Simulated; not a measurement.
Settings compared: LaSi2Rh2

The command:

```bash
dft run input.yaml --threads 1 --pin off --max-ram 2560MiB --backend cpu --events-out ev --progress --plain --runs-dir out
```

The input file (plane waves):

```yaml
crystal:
  lattice:
    - [0.0, 4.196846, 0.0]
    - [4.196846, 0.0, 0.0]
    - [2.098423, 2.098423, -5.027271]
  atoms:
    - { symbol: Si, position: [0.75, 0.25, 0.5] }
    - { symbol: Si, position: [0.25, 0.75, 0.5] }
    - { symbol: Rh, position: [0.375, 0.375, 0.25] }
    - { symbol: Rh, position: [0.625, 0.625, 0.75] }
    - { symbol: La, position: [0.0, 0.0, 0.0] }
  symmetry: { tolerance: 0.0003 }
kpoints:
  mp_grid: { grid: [5, 5, 5], shift: [0, 0, 0] }
magnetization:
  spin_polarized: false
scf:
  occupations: { method: fermi_dirac, width: 0.131 }
hamiltonian:
  pseudopotentials: { kind: paw }
  xc: pbe
basis:
  ecutwfc: 420
output:
  forces: true
  stress: true
  eigenvalues: true
```

Origin of the cell: a known structure type with other elements, at an estimated volume, so it need not be a known compound.

Output of this run (shortened):

```
SCF iter   1: F=—  HF=-20331.799027 eV  Δρ=4.08e-3  dr2=9.52e-3
SCF iter   2: F=—  HF=-20331.799306 eV  Δρ=2.18e-3  dr2=2.79e-3
SCF iter   3: F=—  HF=-20331.799497 eV  Δρ=3.53e-4  dr2=1.69e-4
SCF iter   4: F=—  HF=-20331.799484 eV  Δρ=1.10e-4  dr2=1.78e-5
SCF iter   5: F=—  HF=-20331.799458 eV  Δρ=5.42e-5  dr2=2.77e-6
SCF iter   6: F=—  HF=-20331.799458 eV  Δρ=1.44e-5  dr2=2.84e-7
SCF iter   7: F=-20331.799458 eV  HF=-20331.799458 eV  Δρ=7.42e-6  dr2=2.98e-8
SCF 1 converged in 7 iterations: F = -20331.799458 eV  dr2 = 2.98e-8
SCF converged after 7 iterations
Free energy (F): -20331.799458 eV
Harris-Foulkes:  -20331.799458 eV  (|F-HF|=1.36e-8)
Internal energy: -20331.627396 eV  (E = F + TS)
E sigma→0 (E₀):  -20331.713427 eV
Entropy (-TS):   -0.172062 eV (-34.412 meV/atom)
Fermi energy:    14.819808 eV
--- Per-component energies (eV) ---
  E_band       = -346.801951
  E_kinetic    = 1429.051139
  E_local      = -5129.346514  (includes V_loc(G=0)·N_el)
  E_nonlocal   = 855.818557
  E_hartree    = 1957.295087
  E_xc         = -697.763559
  E_vxc        = -803.971782  (∫ρ·V_xc dr)
  E_paw        = -13616.877631  (= ΣΔE_a)
  E_vpaw       = -612.941079  (= ΣTr[D̂ρ^β])
  E_aug_tail   = 0.001744  (compensation charges beyond the density's cutoff)
  E_ewald      = -5129.806219
  E_smearing   = -0.172062  (= −TS)
  Σ components = -20331.799458   (vs F -20331.799458, Δ=0.00e0)
--- Forces (eV/Å), atoms counted from 1 ---
  atom   1  Si     0.000000     0.000000     0.000000
  atom   2  Si     0.000000     0.000000    -0.000000
  atom   3  Rh     0.000000    -0.000000    -1.861028
  atom   4  Rh     0.000000    -0.000000     1.861028
  atom   5  La    -0.000000     0.000000     0.000000
  max |Σ_I F_I| component: 1.73e-18 eV/Å
--- Stress (GPa, compression-positive) ---
        1.246514       0.000000       0.000000
        0.000000       1.246514       0.000000
        0.000000       0.000000       5.441875
  P = ⅓ Tr σ = 2.6450 GPa (26.450 kbar)
```

The same input was run again with these changes:

1. `kpoints.mp_grid.grid` [5, 5, 5] → [4, 4, 4]; `accuracy` default → low
2. `kpoints.mp_grid.grid` [5, 5, 5] → [3, 3, 3]
3. `scf.initial_density.chi_scale` default → 0.3; `scf.occupations.width` 0.131 → default; `scf.occupations.method` fermi_dirac → tetrahedron
4. `scf.initial_density.chi_scale` default → 0.0; `kpoints.mp_grid.shift` [0, 0, 0] → [0.5, 0.5, 0.5]

| run | end | SCF iterations | P (GPa) | max force component (eV/Å) | moment (μB) | ΔE(σ→0) (meV/atom) |
| --- | --- | --- | --- | --- | --- | --- |
| base | converged | 7 | 2.64 | 1.861 | – | 0 |
| 1 | converged | 7 | 2.69 | 1.551 | – | 14.53 |
| 2 | converged | 7 | 2.83 | 1.608 | – | 26.85 |
| 3 | converged | 14 | 2.56 | 1.852 | – | 0.12 |
| 4 | converged | 8 | 2.78 | 1.610 | – | 16.75 |

Energies are compared only where functional, datasets, charge and starting cell are the same.

Not properties of the system: run 1 (too coarse or loose: `kpoints.mp_grid.grid` = [4, 4, 4], `accuracy` = low), run 2 (too coarse or loose: `kpoints.mp_grid.grid` = [3, 3, 3]).

Caveats of the base run: no moments, though an odd count or open d shells may carry them; no spin-orbit coupling, though heavy elements are present; the k mesh is coarse if the cell is a metal.

Run 3: forces and stress under tetrahedra may miss the slope of the energy.
Run 4: the k mesh keeps only part of the crystal's symmetry.

Time of the base run: 3.5 s on 1 thread of Arm Neoverse V1, on a shared host, peak memory 0.37 GiB, from the program's own first density.
